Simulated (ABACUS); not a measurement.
## PdAu: equation of state with PBE

PdAu:

```xyz
2
Lattice="3.0511 0.0000 0.0000 -1.5256 2.6423 0.0000 0.0000 0.0000 4.5750" Properties=species:S:1:pos:R:3 pbc="T T T"
Pd    0.0000    0.0000    2.2875
Au    1.5256    0.8808    0.0000
```

The cell was built by a generator and needn't be a form met in nature.

| Quantity | Value |
| --- | --- |
| Program | ABACUS 3.10.1 |
| Task | equation of state |
| Functional | PBE |
| Potentials or basis | PseudoDojo NC SR 0.4.1 PBE standard |
| Cutoff | 1116 eV |
| Density cutoff | 4463 eV |
| Basis | plane waves |
| k mesh | 10 × 10 × 6 |
| Occupations | fermi-dirac, width 0.05 eV |
| Spin | no spin polarisation |
| Radial cutoff of the potentials (pseudo_rcut) | 7 bohr |
| SCF threshold on the density | 1e-08 |
| Max SCF steps | 100 |
| Eigensolver | dav |
| Mixing | broyden |
| Mixing share | 0.7 |
| Symmetry key | 1 |
| Bands | 23 |

```
Equilibrium volume                        : 16.81 Å³/atom (rough: see the caveat)
Bulk modulus at fixed shape and positions : 150 GPa (rough)
```

Energy against volume, from the lowest point:
```
volume (Å³/atom)  energy (meV/atom)
          17.336               0.00
          17.704              12.60
          18.073              30.44
          18.442              52.78
          18.811              78.96
          19.180             108.40
          19.549             140.62
```

All runs of the series together: 3.9 min on 4 threads of AMD EPYC 7R43 64-Core Processor (Zen 3), on a shared host.

Caveat: this set's palladium file may shift the pressure by some GPa; the minimum lies near or beyond the end of the volumes run; the cell was scaled at fixed shape and fractional positions, which overstates the stiffness of a crystal with free parameters, most of all of layers and chains. The run has no spin-orbit coupling, so splittings on Au are missing.
